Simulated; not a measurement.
Theory: DFT PBE, scalar-relativistic, plane waves, PAW. All cells share a 420 eV cutoff and Γ-centred k meshes spaced about 0.3 Å⁻¹ or finer (0.25 for metals, 2π included). No spin polarisation.

A search over trial structures of BP₂ gave this relaxed cell.

```xyz
6
Lattice="3.2635 0.0000 0.0000 -1.6317 2.8263 0.0000 0.0000 0.0000 8.8692" Properties=species:S:1:pos:R:3 pbc="T T T"
B     0.0000    0.0000    2.9887
B     1.6317    0.9421    0.3721
P     0.0000    0.0000    4.9645
P     1.6317    0.9421    2.3494
P     0.0000    1.8842    8.5976
P     1.6317    0.9421    6.1559
```

Task: Is this structure dynamically stable?

Result: As far as tested, yes. The phonons on a 3×3×1 q mesh of the computed 6-atom cell show no imaginary mode. (Phonon run: 12×12×4 k mesh, Gaussian smearing of 0.10 eV.) After random moves of the atoms it relaxes back. The optical modes at Γ run from 116 to 731 cm⁻¹. B on its first site is surrounded by 4 P at 1.98–1.99 Å; around B on its second site lie 4 P at 1.98–1.99 Å; P on its first site is surrounded by 1 B at 1.98 Å and 3 P at 2.23 Å; around P on its second site lie 4 B at 1.98–1.99 Å; 2 more sites not described. The phonon run warned that its eigensolver hadn't fully converged.

No dispersion correction is applied, so the spacing and binding between layers, chains or molecules are poorly described. Phonons of metals hang on the k mesh and the smearing.

Wall-clock times, where recorded: PBE cell relaxation (6 atoms), 58 s on one thread; PBE phonon run, 6.6 min on 3 threads. They ran on Intel Xeon at 2.7 GHz. Launch command of the longer: `dft run input.yaml --threads 3 --pin off --max-ram 7680MiB --backend cpu --events-out ev --progress --plain --runs-dir out`. The times give a sense of scale, and aren't a controlled comparison. The hosts were shared, and the program was a development build.
